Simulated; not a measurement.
**HgTe₂: phonons across the zone**

Theory: DFT PBE, scalar-relativistic, plane waves, PAW. Settings: 420 eV plane-wave cutoff, Γ-centred 10×10×8 mesh, Fermi-Dirac smearing of 0.15 eV. No spin polarisation. Phonons by linear response, acoustic sum rule imposed.

Relaxed structure:
```
Hg Te
1.0
     3.18107   -3.22799   -0.39827
     3.18107    3.22799   -0.39827
    -2.29208    0.00000    5.68081
Hg Te
1 2
Direct
  0.00000 0.00000 0.00000
  0.48550 0.48550 0.24863
  0.51450 0.51450 0.75137
```

Its imaginary modes show that this cell, built by swapping an element in a database structure, isn't a minimum of the energy. In a metal, frequencies and elastic constants depend on the k mesh and the smearing, soft modes and shear constants most. Some empty bands missed the eigensolver's threshold. Spin–orbit coupling is left out, which matters for heavy elements. The q mesh is coarse, so values between its points are rough.

Force constants from linear response on a 2×2×2 q mesh.

Path: Γ–A–I2 | I–M2–Γ–Y | L2–Γ–V2. Distance along the path (Å⁻¹), then the branches (cm⁻¹, negative for imaginary):
```
0.000  -40 -21 0 0 0 50 83 127 168
0.147  -38 -19 9 10 25 55 88 126 169
0.293  -31 -16 17 18 37 73 100 124 170
0.440  -22 -13 20 25 43 90 110 122 171
0.587  -18 -11 20 28 45 96 114 121 172
0.788  -15 -2 7 33 46 97 114 121 172
0.989  -16 -14 24 37 45 97 117 120 173
1.190  -17 -11 37 38 45 97 120 120 174
1.391  -7 2 35 45 46 96 120 122 175
1.412  -5 4 34 45 46 96 120 122 175
1.454  6 6 34 45 47 95 120 123 175
1.497  7 9 33 45 48 95 120 123 175
1.539  7 10 33 45 48 95 120 123 175
1.683  9 11 33 44 47 94 119 122 175
1.928  -13 20 33 37 42 81 112 118 175
2.173  -28 16 20 27 36 61 98 119 173
2.418  -39 -18 7 11 15 50 85 126 169
2.663  -41 -19 4 8 9 50 83 127 169
2.906  -45 -13 11 22 26 53 82 127 170
3.149  -44 -6 15 30 42 53 80 128 171
3.393  -39 7 17 33 51 53 78 128 172
3.514  13 15 23 27 44 99 116 121 173
3.704  -12 12 21 27 42 93 113 121 173
3.894  -29 -4 18 23 36 75 102 123 171
4.083  -37 -16 9 14 25 56 89 126 169
4.273  -40 -21 0 0 0 50 83 127 168
4.459  -40 -16 7 9 20 49 83 125 170
4.644  -41 7 14 18 34 46 84 121 173
4.830  -41 17 22 28 40 45 86 117 175
5.015  -41 19 28 32 35 48 86 116 176
```

Whether HgTe2 exists in this form wasn't checked.

Cost: 1 run of about 60 core-minutes, on Arm Neoverse V1 (shared hosts).